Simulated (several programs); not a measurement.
**BaTe (honeycomb monolayer) from semi-empirical methods to plane-wave DFT**

BaTe (honeycomb monolayer), relaxed with r2SCAN in the unnamed code, was computed with several methods. In-plane lattice: a = 5.703 Å, b = 5.703 Å, γ = 120.0°; thickness between the outer nuclei 0.00 Å. Ba is surrounded by 3 Te at 3.29 Å; Te is surrounded by 3 Ba at 3.29 Å. The structure was generated, not taken from experiment, and needn't be the ground state; spin polarisation is off.

```
CELL_PARAMETERS angstrom
5.70285 0.00000 0.00000
-2.85142 4.93881 0.00000
0.00000 0.00000 24.60000
ATOMIC_POSITIONS crystal
Ba 0.33333 0.66667 0.33329
Te 0.66667 0.33333 0.33337
```
Periodic in the plane only; c spans the vacuum.

Gaps and times are for a single point on this cell. Times are rough, from shared hosts (AMD EPYC 7R13 Processor; Arm Neoverse V1; NVIDIA H100 80GB HBM3), and each method has its own mesh and cell size. A dagger marks a closed or tiny gap in a crystal that DFT finds insulating: a failure of the method or a wrong SCF state. PM6 (MOPAC), PM7 (MOPAC), GFN1-xTB (tblite), GFN2-xTB (tblite) treat a cluster of cells at its zone centre, which samples few k points: where these miss a band edge, the gap comes out too large for that reason alone. Gaps from k meshes are read at a limited set of points (mesh, symmetry points, PBE's band edges), so each method's own least gap may be somewhat smaller. xTB and the PM methods were fitted mostly to molecules, and can miss a solid's gap by electronvolts. Minimal bases can be far off for gaps. Times of the plane-wave ladder aren't listed, since it ran on unlike processors and cards. GLLB-SC's gap includes the derivative discontinuity. d marks a direct gap, i an indirect one (no mark: not told apart).

```
                              method              kind  gap (eV)  atoms computed  processor time
                         PM7 (MOPAC)    semi-empirical     10.12         cluster               –
                         PM6 (MOPAC)    semi-empirical      4.57         cluster               –
                   GFN1-xTB (tblite)     tight binding      1.49         cluster               –
                   GFN2-xTB (tblite)     tight binding     0.04†         cluster               –
light PBE (260 eV and a coarse mesh)  light plane-wave    2.52 d               2           4.6 s
                                 LDA         semilocal    2.44 d               2               –
              PBE/single zeta (GPAW)       small basis    2.60 d               2               –
                                 PBE         semilocal    2.52 d               2               –
                             PBE+SOC         semilocal    2.39 i               2               –
                              r2SCAN         semilocal    3.10 d               2               –
                               HSE06            hybrid    3.24 d               2               –
                             LC-ωPBE            hybrid    7.56 d               2               –
                                PBE0            hybrid    3.93 d               2               –
                      GLLB-SC (GPAW)   model potential      5.70               2               –
                             r2SCANh            hybrid    3.56 d               2               –
                           HSE06+SOC            hybrid    3.10 i               2               –
```

Against HSE06 (3.24 eV) and with closed or daggered gaps left aside, the nearest gap at the points sampled is that of HSE06+SOC (-0.14 eV) and the farthest that of PM7 (MOPAC) (+6.88 eV). HSE06 is only a yardstick of convenience, and nearness to it can be luck.

Only the rows marked +SOC include spin-orbit coupling.
